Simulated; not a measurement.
The elements of this relaxed trial crystal are hidden behind letters.

```
lattice vectors (Å)
   3.2320   -4.5749    0.0000
   3.2320    4.5749    0.0000
   0.0000    0.0000    3.2342
fractional positions
X 0.5000 0.5000 0.5000
Z 0.5000 0.0000 0.0000
Z 0.0000 0.0000 0.5000
Z 0.0000 0.5000 0.0000
Q 0.7344 0.7344 0.0000
Q 0.7296 0.2704 0.5000
Q 0.2704 0.7296 0.5000
Q 0.2656 0.2656 0.0000
```

Theory: DFT PBE, scalar-relativistic, plane waves, PAW. Plane waves to 420 eV, an 8×8×12 mesh through Γ for the 8-atom cell and 0.01 eV Gaussian smearing; no spin polarisation.

```
Space group                               : Cmmm (No. 65)
Conventional cell                         : a = 6.464 Å, b = 9.150 Å, c = 3.234 Å
Volume per atom                           : 11.96 Å³
Density                                   : 7.42 g/cm³
Formation energy                          : +0.085 eV/atom
Gap on the 8×8×12 mesh of the 8-atom cell : 0.29 eV
```

Energies are uncorrected and count from the elements' standard states at the same level.

Question: X is a p-block element of period 3, Z is a p-block element of period 5 and Q is a p-block element of period 2. Which elements are they?

Answer: X = Al, Z = In, Q = N, so the formula is AlIn3N4. Density times volume gives a mean mass of 7.42 × 11.96/1.6605 = 53.4 u per atom, and this set has 53.4 u. Al is surrounded by 6 N at 2.10–2.22 Å; In on a site of symmetry 2/m has 6 N at 2.29 Å; N on a site of symmetry 2mm has 2 Al at 2.22 Å and 4 In at 2.29–2.36 Å; 2 more sites not described. Other sets within the hints have nearly the same mass, so mass alone doesn't settle it; this one was computed.

Kohn–Sham gaps at this level usually fall short of measured ones. Symmetry constrained the relaxation, so the result can be a saddle point.

Wall-clock times with 8 atoms in the input, where recorded: PBE single point (2 runs), 6.4 to 32 s each; PBE cell relaxation (2 runs), 45 s to 3.7 min each. They ran on one thread of Arm Neoverse V2. Launch command: `dft run input.yaml --threads 1 --pin off --max-ram 2560MiB --backend cpu --events-out ev --progress --plain --runs-dir out`. This isn't a like-for-like benchmark. The hosts were shared with other jobs. The program was a development build.
